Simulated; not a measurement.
**Trial structures of Ca2GeN2: starts and ends**

Level of theory: DFT PBE, scalar-relativistic, plane waves, PAW. All cells share a 420 eV cutoff and Γ-centred k meshes spaced at most about 0.3 Å⁻¹ (about 0.25 or finer for metals, 2π included). No spin polarisation in the final relaxations.

Each guess was relaxed in cell and atoms at zero pressure, within the symmetry of its start. These are static total energies at zero pressure. Coordination counts Ge or N atoms around Ca (for each partner element, those within 1.25 times its shortest distance or 1.15 times the sum of covalent radii, where it is the nearest in units of that sum or under 1.3; a plus sign parts groups by distance over the sum of covalent radii).

```csv
guess,made from,start group,V start (Å³/atom),end group,V end (Å³/atom),coordination at the end,gap on mesh (eV),E over the lowest end (meV/atom)
1,Cs2PdC2 type,P-3m1,18.4,?,?,?,?,?
2,CdN2Cl2 type,Cmmm,23.3,Cmmm,17.6,Ca 6+4,0,257
3,random cell,P4/mmm,19.7,P4/mmm,17.5,Ca 4+4,0,566
4,random cell,P-3m1,18.5,P-3m1,24.4,Ca 6,0,0
5,EuAl2Si2 type,P-3m1,20.5,P-3m1,16.3,Ca 7+1,0,181
6,random cell,Cmmm,20.8,Cmmm,16.9,Ca 6,0,230
```

Guess 1 as it starts:

```
CELL_PARAMETERS angstrom
4.85772 0.00000 0.00000
-2.42886 4.20691 0.00000
0.00000 0.00000 4.50209
ATOMIC_POSITIONS crystal
Ca 0.33333 0.66667 0.27340
Ca 0.66667 0.33333 0.72660
Ge 0.00000 0.00000 0.00000
N 0.00000 0.00000 0.61969
N 0.00000 0.00000 0.38031
```

Q: Predict the end of this guess and its energy over the lowest end.

A: It ends in space group P-3m1 (No. 164), with a = 4.196 Å, c = 5.911 Å, 18.0 Å³/atom and no gap; its coordination is Ca 6. It lies 166 meV/atom over the lowest end, above guess 4 and below guess 5. Counting Ge or N atoms around Ca, this end and the lowest (guess 4) both have Ca 6. This end holds N–N pairs (shortest 1.38 Å); in the lowest (guess 4) the shortest N–N distance is 3.69 Å.

```cif
data_structure
_symmetry_space_group_name_H-M 'P-3m1'
_symmetry_Int_Tables_number 164
_cell_length_a 4.1956
_cell_length_b 4.1956
_cell_length_c 5.9106
_cell_angle_alpha 90.000
_cell_angle_beta 90.000
_cell_angle_gamma 120.000
_cell_volume 90.10
loop_
_atom_site_label
_atom_site_type_symbol
_atom_site_symmetry_multiplicity
_atom_site_Wyckoff_symbol
_atom_site_fract_x
_atom_site_fract_y
_atom_site_fract_z
_atom_site_occupancy
Ca1 Ca 2 d 0.33333 0.66667 0.28624 1
Ge1 Ge 1 a 0.00000 0.00000 0.00000 1
N1 N 2 c 0.00000 0.00000 0.61711 1
```

Formation energies are uncorrected and refer to the elements' standard structures at the same level (N₂ as a molecule).

Q: Is the lowest end bound against the elements?

A: Yes: its formation energy is −0.27 eV/atom. It lies below the elements, which doesn't yet make it stable against other compounds or structures.

The k mesh leaves some 4 meV/atom of noise in the energy of each metallic cell. No dispersion correction is applied, so the spacing and binding between layers, chains or molecules are poorly described (P-3m1 at 24.4 Å³/atom), and this can change margins and order among such cells. The zero gap of P-3m1 at 16.3 Å³/atom may come from the functional, which often closes small gaps. Cells relaxed within their symmetry can be saddle points. The part of the Crystallography Open Database at hand lists Ca2GeN2 in space group No. 135, which no cell shown has. Some structure types and database cells were kept out of the candidates from the start, so a known form may be missing.

Time and hardware: 6 of the runs behind this (PBE cell relaxation; inputs of 5 atoms) needed 50 s to 2.1 min of wall time each (median 1.7 min), on one thread of AMD EPYC 7R43 (Zen 3). Launch command: `dft run input.yaml --threads 1 --pin off --max-ram 2560MiB --backend cpu --events-out ev --progress --plain --runs-dir out`. The hosts were shared, so the times are rough. The program was a development build.
